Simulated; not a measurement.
# Two self-consistent states of NiF2, rutile type

An SCF can end in more than one state. Here NiF2, rutile type, a structure type of another compound, with these elements put in, is run from each state found earlier: which lies lowest, and what else changes?

All numbers below are computed with an electronic-structure code (DFT, LDA, with U_eff = 4.31 eV on Ni d, plane waves, PAW).

## 1. The system as given

Symmetry: P4_2/mnm, No. 136, tetragonal system. The conventional cell has a = 4.773 Å, b = 4.773 Å, c = 3.137 Å, α = 90.00°, β = 90.00°, γ = 90.00°. Ni (site symmetry mmm) has 6 F at 2.05 Å as nearest neighbours. F (site symmetry m2m) has 3 Ni at 2.05 Å as nearest neighbours.

Structure file:

```
Ni F
1.0
     4.77267    0.00000    0.00000
     0.00000    4.77267    0.00000
     0.00000    0.00000    3.13732
Ni F
2 4
Direct
  0.00000 0.00000 0.00000
  0.50000 0.50000 0.50000
  0.30400 0.30400 0.00000
  0.69600 0.69600 0.00000
  0.80400 0.19600 0.50000
  0.19600 0.80400 0.50000
```

The states: A, Ni1 up, Ni2 down (collinear spin); B, Ni1 up, Ni2 up (collinear spin). Each run reads its own saved solution as saved_state.

## 2. State A: the run

File input.yaml:

```yaml
crystal:
  lattice:
    - [4.77266817, 0.0, 0.0]
    - [0.0, 4.77266817, 0.0]
    - [0.0, 0.0, 3.13732142]
  atoms:
    - { symbol: Ni, position: [0.0, 0.0, 0.0], spin: 2.0 }
    - { symbol: Ni, position: [0.5, 0.5, 0.5], spin: -2.0 }
    - { symbol: F, position: [0.304, 0.304, 0.0] }
    - { symbol: F, position: [0.696, 0.696, 0.0] }
    - { symbol: F, position: [0.804, 0.196, 0.5] }
    - { symbol: F, position: [0.196, 0.804, 0.5] }
kpoints:
  mp_grid: { grid: [5, 5, 8], shift: [0, 0, 0] }
  band_path:
    path:
      - [0.0, 0.0, 0.0]
      - [0.0, 0.5, 0.0]
      - [0.5, 0.5, 0.0]
      - [0.0, 0.0, 0.0]
      - [0.0, 0.0, 0.5]
      - [0.0, 0.5, 0.5]
      - [0.5, 0.5, 0.5]
      - [0.0, 0.0, 0.5]
      - [0.0, 0.5, 0.0]
      - [0.0, 0.5, 0.5]
      - [0.5, 0.5, 0.0]
    npoints: 7
magnetization:
  spin_polarized: true
scf:
  occupations: { method: fermi_dirac, width: 0.0663 }
  lower_state_search: "off"
  max_iter: 200
hamiltonian:
  pseudopotentials: { kind: paw }
  xc: lda
  hubbard:
    projectors: all-electron-ortho-atomic
    sites: [{ species: Ni, l: d, u_eff: 4.31 }]
basis:
  ecutwfc: 420
  fft_grid_basis: typed
output:
  forces: true
  stress: true
  eigenvalues: true
  bader: true
  populations: true
  elf: true
  write_potential: true
  volumetric_format: npy
  dos:
    e_range: [-12, 8]
    de: 0.05
    projected: { site_lists: { F: [F], Ni: [Ni] } }
checkpoint:
  read: saved_state
```

Command:

```
$ dft run input.yaml --threads 1 --pin off --max-ram 2560MiB --backend cpu --events-out ev --progress --plain --runs-dir out
```

The program printed, cut to the lines that bear on the results:

```text
Warning: RAYON_NUM_THREADS=1 ignored (pool sized by the plan → 1); use --threads N
Ni: projections on atomic orbitals take those of the free atom [Ne] 3s2 3p6 3d8 4s2, of charge +0.00 (hamiltonian.pseudopotentials.projection_atoms); the dataset's partial waves leave at most 1.6e-6 of an orbital's norm unspanned inside its sphere
F: projections on atomic orbitals take those of the free atom [He] 2s2 2p5, of charge +0.00 (hamiltonian.pseudopotentials.projection_atoms); the dataset's partial waves leave at most 1.6e-8 of an orbital's norm unspanned inside its sphere
[...]
Pseudopotentials: kind: paw
Pseudopotential: Ni, paw, valence charge 18, recommended cutoff 420 eV (normal), Ni.paw
Pseudopotential: F, paw, valence charge 7, recommended cutoff 420 eV (normal), F.paw
Functional definition: SPW92
[...]
Crystal: 6 atoms, lattice volume = 71.463 Å³
Basis set: ecut = 420 eV, 1427 PW (Γ)
Bands: 41, of which v1, the nominal top of the filled ones, is band 32 counted from 1 (31 counted from 0)
Symmetry: 8 space group operations
Space group: Cmmm (ITA 65), of the structure as read, at distance tolerance 4.1e-5 Å
Magnetic group: BNS 136.498 (UNI 1158), of the structure as read, at distance tolerance 4.1e-5 Å
k-points: 45 of 200
[...]
Starting moments: Σ|m| = 4 μB on 2 of 6 sites; this step starts from the density that it was given
[...]
Free energy (F): -14718.302104 eV
[...]
E sigma→0 (E₀):  -14718.302104 eV
Fermi energy:    5.710852 eV
[...]
--- Forces (eV/Å), atoms counted from 1 ---
  atom   1  Ni    -0.00000000     0.00000000     0.00000000
  atom   2  Ni     0.00000000    -0.00000000    -0.00000000
  atom   3  F      0.10781758     0.10781758     0.00000000
  atom   4  F     -0.10781758    -0.10781758    -0.00000000
  atom   5  F      0.10781630    -0.10781630     0.00000000
  atom   6  F     -0.10781630     0.10781630    -0.00000000
[...]
--- Stress (GPa, compression-positive) ---
      -12.721809       0.000011       0.000000
        0.000011     -12.721809       0.000000
        0.000000       0.000000     -15.017769
  P = ⅓ Tr σ = -13.4871 GPa (-134.871 kbar)
--- Band table (eV; the first three rows and the last of 90) ---
[...]
Occupation matrices written to <dir>
--- Löwdin populations: 6 sites ---
  site symbol       q [e]    m [muB]
     0     Ni     16.6697     1.7266
     1     Ni     16.6697    -1.7266
     2      F      7.6105    -0.0432
     3      F      7.6105    -0.0432
     4      F      7.6105     0.0432
     5      F      7.6105     0.0432
  spilling = 0.003414 (of n_electrons = 64.000000)
--- Bader charges: 6 sites ---
  site symbol  charge [e]  shift [e]    m [muB]
     0     Ni      1.4078     0.0040     1.7499
     1     Ni      1.4078     0.0040    -1.7499
     2      F     -0.7039     0.0020    -0.0374
     3      F     -0.7039     0.0020    -0.0374
     4      F     -0.7039     0.0020     0.0374
     5      F     -0.7039     0.0020     0.0374
  estimated error of the sums over rays = 2.0e-4 e
```

Run time: 81 s. Hardware: 1 thread of Intel Xeon Platinum 8488C (Sapphire Rapids), shared host; peak memory 0.63 GiB.

## 3. State A: levels and charges

States per cell by energy window, from dos.tsv and pdos.tsv (tetrahedra; eV from the Fermi level):

```tsv
from	to	total	up	down	F p	Ni d
-8.0	-7.0	0.82	0.41	0.41	0.48	0.28
-7.0	-6.0	5.88	2.94	2.94	3.20	2.39
-6.0	-5.0	5.79	2.90	2.90	3.69	1.91
-5.0	-4.0	8.63	4.31	4.31	5.53	2.95
-4.0	-3.0	7.66	3.83	3.83	4.12	3.46
-3.0	-2.0	10.60	5.30	5.30	5.33	5.17
-2.0	-1.0	0.60	0.30	0.30	0.35	0.25
-1.0	0.0	0.00	0.00	0.00	0.00	0.00
0.0	1.0	0.00	0.00	0.00	0.00	0.00
1.0	2.0	1.22	0.61	0.61	0.11	1.07
2.0	3.0	2.78	1.39	1.39	0.36	2.37
3.0	4.0	0.15	0.07	0.07	0.01	0.00
4.0	5.0	0.40	0.20	0.20	0.05	0.00
```

On the mesh the valence top lies at -1.72 eV and the conduction bottom at 1.73 eV on this scale.

Gathered by element (positive charge: electrons given up): Löwdin charges also hold the electrons that the projection spills.

```tsv
element	atoms	Bader charge (e)	Bader volume (Å³)	Löwdin charge (e)	Bader moment, size (μB)
Ni	2	+1.41	9.6	+1.33	1.75
F	4	-0.70	13.1	-0.61	0.04
```

The Löwdin projection spills 0.3 % of the electrons and depends on the orbitals chosen; where it disagrees with Bader's partition, neither is an observable.

Eigenvalues of the corrected shells' occupation matrices:

```tsv
atom	shell	spin	eigenvalues
Ni1	d	up	1.00 1.00 1.00 1.00 1.00
Ni1	d	down	0.12 0.12 1.00 1.00 1.00
Ni2	d	up	0.12 0.12 1.00 1.00 1.00
Ni2	d	down	1.00 1.00 1.00 1.00 1.00
```

The main site moments: Ni1 up, Ni2 down.

## 4. State B: the run

input.yaml: that of step 2 with these lines changed.

```diff
@@ -7,3 +7,3 @@
     - { symbol: Ni, position: [0.0, 0.0, 0.0], spin: 2.0 }
-    - { symbol: Ni, position: [0.5, 0.5, 0.5], spin: -2.0 }
+    - { symbol: Ni, position: [0.5, 0.5, 0.5], spin: 2.0 }
     - { symbol: F, position: [0.304, 0.304, 0.0] }
@@ -14,16 +14,2 @@
   mp_grid: { grid: [5, 5, 8], shift: [0, 0, 0] }
-  band_path:
-    path:
-      - [0.0, 0.0, 0.0]
-      - [0.0, 0.5, 0.0]
-      - [0.5, 0.5, 0.0]
-      - [0.0, 0.0, 0.0]
-      - [0.0, 0.0, 0.5]
-      - [0.0, 0.5, 0.5]
-      - [0.5, 0.5, 0.5]
-      - [0.0, 0.0, 0.5]
-      - [0.0, 0.5, 0.0]
-      - [0.0, 0.5, 0.5]
-      - [0.5, 0.5, 0.0]
-    npoints: 7
 magnetization:
```

Command:

```
$ dft run input.yaml --threads 1 --pin off --max-ram 2560MiB --backend cpu --events-out ev --progress --plain --runs-dir out
```

The program printed, cut to the lines that bear on the results:

```text
Warning: RAYON_NUM_THREADS=1 ignored (pool sized by the plan → 1); use --threads N
Ni: projections on atomic orbitals take those of the free atom [Ne] 3s2 3p6 3d8 4s2, of charge +0.00 (hamiltonian.pseudopotentials.projection_atoms); the dataset's partial waves leave at most 1.6e-6 of an orbital's norm unspanned inside its sphere
F: projections on atomic orbitals take those of the free atom [He] 2s2 2p5, of charge +0.00 (hamiltonian.pseudopotentials.projection_atoms); the dataset's partial waves leave at most 1.6e-8 of an orbital's norm unspanned inside its sphere
[...]
[... 4 set-up lines as earlier in the session ...]
[...]
Crystal: 6 atoms, lattice volume = 71.463 Å³
Basis set: ecut = 420 eV, 1427 PW (Γ)
[...]
--- Stress (GPa, compression-positive) ---
      -12.543397       0.000000       0.000000
        0.000000     -12.543397       0.000000
        0.000000       0.000000     -14.346770
  P = ⅓ Tr σ = -13.1445 GPa (-131.445 kbar)
--- Band table (eV; the first three rows and the last of 60) ---
[...]
Occupation matrices written to <dir>
--- Löwdin populations: 6 sites ---
  site symbol       q [e]    m [muB]
     0     Ni     16.6608     1.7505
     1     Ni     16.6608     1.7505
     2      F      7.6145     0.1234
     3      F      7.6145     0.1234
     4      F      7.6145     0.1234
     5      F      7.6145     0.1234
  spilling = 0.003444 (of n_electrons = 64.000000)
--- Bader charges: 6 sites ---
  site symbol  charge [e]  shift [e]    m [muB]
     0     Ni      1.4147     0.0040     1.7809
     1     Ni      1.4147     0.0040     1.7809
     2      F     -0.7073     0.0020     0.1095
     3      F     -0.7073     0.0020     0.1095
     4      F     -0.7073     0.0020     0.1095
     5      F     -0.7073     0.0020     0.1095
  estimated error of the sums over rays = 2.0e-4 e
```

Run time: 49 s. Hardware: 1 thread of Intel Xeon Platinum 8488C (Sapphire Rapids), shared host; peak memory 0.5 GiB.

## 5. What state B looks like

States per cell by energy window, from dos.tsv and pdos.tsv (tetrahedra; eV from the Fermi level):

```tsv
from	to	total	up	down	F p	Ni d
-8.0	-7.0	1.09	1.08	0.02	0.56	0.48
-7.0	-6.0	5.08	3.60	1.48	2.90	1.90
-6.0	-5.0	5.54	3.20	2.34	3.48	1.87
-5.0	-4.0	9.87	4.88	4.97	5.66	4.04
-4.0	-3.0	6.59	3.53	3.06	4.13	2.37
-3.0	-2.0	9.49	4.40	5.08	4.70	4.69
-2.0	-1.0	2.37	1.30	1.06	1.30	1.05
-1.0	0.0	0.00	0.00	0.00	0.00	0.00
0.0	1.0	0.00	0.00	0.00	0.00	0.00
1.0	2.0	1.51	0.00	1.51	0.08	1.38
2.0	3.0	2.49	0.00	2.49	0.36	2.08
3.0	4.0	0.14	0.08	0.05	0.01	0.00
4.0	5.0	0.38	0.22	0.16	0.04	0.00
```

On the mesh the valence top lies at -1.47 eV and the conduction bottom at 1.51 eV on this scale.

Gathered by element (positive charge: electrons given up): Löwdin charges also hold the electrons that the projection spills.

```tsv
element	atoms	Bader charge (e)	Bader volume (Å³)	Löwdin charge (e)	Bader moment, size (μB)
Ni	2	+1.41	9.6	+1.34	1.78
F	4	-0.71	13.1	-0.61	0.11
```

Löwdin charges rest on a small set of atomic orbitals that misses 0.3 % of the electrons, so they need not add up to the cell's charge and can differ from Bader's even in sign.

Eigenvalues of the corrected shells' occupation matrices:

```tsv
atom	shell	spin	eigenvalues
Ni1	d	up	1.00 1.00 1.00 1.00 1.00
Ni1	d	down	0.12 0.12 1.00 1.00 1.00
Ni2	d	up	1.00 1.00 1.00 1.00 1.00
Ni2	d	down	0.12 0.12 1.00 1.00 1.00
```

The main site moments: Ni1 up, Ni2 up.

## 6. Comparison

```tsv
state	free energy (meV/atom)	largest site moment (μB)	size of the net moment (μB/cell)	gap (eV)	pressure (GPa)	largest force (eV/Å)	SCF cycles
A	0.0	1.71	0.00	3.41	-13.5	0.15	9
B	9.6	1.73	4.00	2.98	-13.1	0.18	11
```

What this shows: State A wins by 9.6 meV per atom over B. Gaps that take in a band path and gaps read on the mesh alone aren't sampled alike. Every run converged, so convergence alone does not show that a state is the lowest.

Limits of this run: gaps of Fe, Co and Ni magnets can come out low on these datasets.
